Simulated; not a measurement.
The calculation used DFT PBE, scalar-relativistic, plane waves, PAW. All cells share a 420 eV cutoff and Γ-centred k meshes spaced about 0.3 Å⁻¹ or finer (0.25 for metals, 2π included). No spin polarisation.

Temperature and zero-point effects are left out.

Two relaxed structures of Si₃C₄:

1.

Space group R3m:H (No. 160). a = 3.037 Å, b = 3.037 Å, c = 51.970 Å, α = 90.00°, β = 90.00°, γ = 120.00°
```json
{"atom": "Si", "site": "3a", "symmetry": "3m", "x": "0.3333", "y": "0.6667", "z": "0.0933"}
{"atom": "Si", "site": "3a", "symmetry": "3m", "x": "0.6667", "y": "0.3333", "z": "0.0445"}
{"atom": "Si", "site": "3a", "symmetry": "3m", "x": "0.0000", "y": "0.0000", "z": "0.2885"}
{"atom": "Si", "site": "3a", "symmetry": "3m", "x": "0.3333", "y": "0.6667", "z": "0.2398"}
{"atom": "Si", "site": "3a", "symmetry": "3m", "x": "0.0000", "y": "0.0000", "z": "0.1421"}
{"atom": "Si", "site": "3a", "symmetry": "3m", "x": "0.6667", "y": "0.3333", "z": "0.1910"}
{"atom": "C", "site": "3a", "symmetry": "3m", "x": "0.6667", "y": "0.3333", "z": "0.0808"}
{"atom": "C", "site": "3a", "symmetry": "3m", "x": "0.0000", "y": "0.0000", "z": "0.0019"}
{"atom": "C", "site": "3a", "symmetry": "3m", "x": "0.0000", "y": "0.0000", "z": "0.3249"}
{"atom": "C", "site": "3a", "symmetry": "3m", "x": "0.0000", "y": "0.0000", "z": "0.0316"}
{"atom": "C", "site": "3a", "symmetry": "3m", "x": "0.3333", "y": "0.6667", "z": "0.2762"}
{"atom": "C", "site": "3a", "symmetry": "3m", "x": "0.6667", "y": "0.3333", "z": "0.2273"}
{"atom": "C", "site": "3a", "symmetry": "3m", "x": "0.3333", "y": "0.6667", "z": "0.1296"}
{"atom": "C", "site": "3a", "symmetry": "3m", "x": "0.0000", "y": "0.0000", "z": "0.1785"}
```

2.

Space group P-3m1 (No. 164). a = 3.004 Å, b = 3.004 Å, c = 8.893 Å, α = 90.00°, β = 90.00°, γ = 120.00°
```csv
atom,site,symmetry,x,y,z
Si,1b,-3m.,0.0000,0.0000,0.5000
Si,2d,3m.,0.6667,0.3333,0.1727
C,2c,3m.,0.0000,0.0000,0.0859
C,2d,3m.,0.3333,0.6667,0.6217
```

Task: Which would you expect to be lower, and how large is the difference?

Result: Cell 1 is lower, by 0.39 eV/atom. Cell 1 has Si and C ordered on diamond sites, space group R3m (No. 160), 9.9 Å³/atom and a gap of 1.08 eV on its mesh; cell 2 has space group P-3m1 (No. 164), 9.9 Å³/atom and no gap. Counting C atoms around Si (those within 1.25 times the shortest such distance or 1.15 times the sum of covalent radii, 1.27 where that leaves under three; a slash parts the counts of unlike sites), cell 1 has Si 4 and cell 2 has Si 4/6. Cell 1 and cell 2 both hold C–C pairs. Even the lower one lies +0.05 eV/atom against the reference forms of the elements (uncorrected), so neither is stable at this level. In cell 1, Si on its first site is surrounded by 4 C at 1.87–1.89 Å; Si on its second site has 4 C at 1.88–1.89 Å; C on its first site has 4 Si at 1.87–1.89 Å; 11 more sites not described. In cell 2, Si on a site of symmetry -3m is surrounded by 6 C at 2.04 Å; around Si on a site of symmetry 3m lie 4 C at 1.83–1.90 Å; C on its first site has 1 C at 1.53 Å and 3 Si at 1.90 Å; 1 more site not described. Both come from trial cells of a structure search.

Kohn–Sham gaps at this level usually fall short of measured ones. Trial moments fell under 0.15 μB along the way in P-3m1; another start might hold them. With atoms moved at random, cell 1 came back. Cell 2 had no clear such test and can be a saddle point.

Wall time of the runs, where recorded: PBE single point (2 runs, 7 atoms), 10 to 11 s each; PBE cell relaxation (2 runs, 7 to 14 atoms), 58 s to 10 min each. They ran on one thread of AMD EPYC 7R43 (Zen 3). Launch command: `dft run input.yaml --threads 1 --pin off --max-ram 2560MiB --backend cpu --events-out ev --progress --plain --runs-dir out`. The times give a sense of scale, and aren't a controlled comparison. The hosts were shared with other jobs. The program was a development build.
